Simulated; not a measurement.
The calculation used an electronic-structure code, DFT PBE, scalar-relativistic, plane waves, PAW. All cells share a 420 eV cutoff and Γ-centred k meshes spaced about 0.3 Å⁻¹ or finer (0.25 for metals, 2π included). No spin polarisation.

Structures of AsSe3, relaxed with PBE:

A.

Space group P-3 (No. 147). a = 8.047 Å, b = 8.047 Å, c = 4.466 Å, α = 90.00°, β = 90.00°, γ = 120.00°
```
atom  site  symmetry       x       y       z
  As    2d       3.. 0.3333  0.6667  0.6004
  Se    6g         1  0.4031  0.3570  0.1402
```

B.

Space group P2_1/m (No. 11). a = 5.891 Å, b = 3.888 Å, c = 10.945 Å, α = 90.00°, β = 96.50°, γ = 90.00°
```json
{"atom": "As", "site": "2e", "symmetry": "m", "x": "0.6639", "y": "0.2500", "z": "0.6218"}
{"atom": "Se", "site": "2e", "symmetry": "m", "x": "0.5718", "y": "0.7500", "z": "0.7855"}
{"atom": "Se", "site": "2e", "symmetry": "m", "x": "0.9269", "y": "0.7500", "z": "0.9161"}
{"atom": "Se", "site": "2e", "symmetry": "m", "x": "0.7361", "y": "0.7500", "z": "0.4496"}
```

With PBE the energies per atom relative to A are: B −20 meV.

Question: What do the differences become with r2SCAN (500 eV) at these PBE geometries?

Answer: Two of them come within 10 meV/atom on cells that aren't relaxed at this level, so their order isn't resolved.

| cell | group | coarse PBE screen (meV/atom, to 10) | PBE, fine mesh (meV/atom) | r2SCAN at the PBE cell (meV/atom) | r2SCAN pressure (GPa) | gap PBE (eV) | gap r2SCAN (eV) |
| --- | --- | --- | --- | --- | --- | --- | --- |
| A | P-3 | 0 | 0 | 0 | -1.1 | 0.37 | 0.58 |
| B | P2_1/m | -30 | -20 | 8 | -1.2 | 0.00 | 0.00 |

Energies count from A, gaps are read on the mesh, and pressure is positive in compression.

Even the lowest cell shown lies +0.05 eV/atom against the elements' standard structures at this level. The k mesh leaves some 4 meV/atom of noise in the energy of each metallic cell. Weakly bound directions are ill-defined at this level, which has no dispersion term (P-3, P2_1/m), and this can change margins and order among such cells. Kohn–Sham gaps at this level usually fall short of measured ones. Small gaps are read on the mesh alone, and bands can cross between its points. With atoms moved at random, A came back. B had no clear such test and can be a saddle point.

Wall-clock times with 8 atoms in the input, where recorded: r2SCAN single point (2 runs), 87 to 96 s each; PBE cell relaxation (2 runs), 2.3 to 14 min each. They ran on one thread of Intel Xeon Platinum 8375C (Ice Lake). Launch command: `dft run input.yaml --threads 1 --pin off --max-ram 2560MiB --backend cpu --events-out ev --progress --plain --runs-dir out`. This isn't a like-for-like benchmark. The hosts were shared with other jobs. The program was a development build.
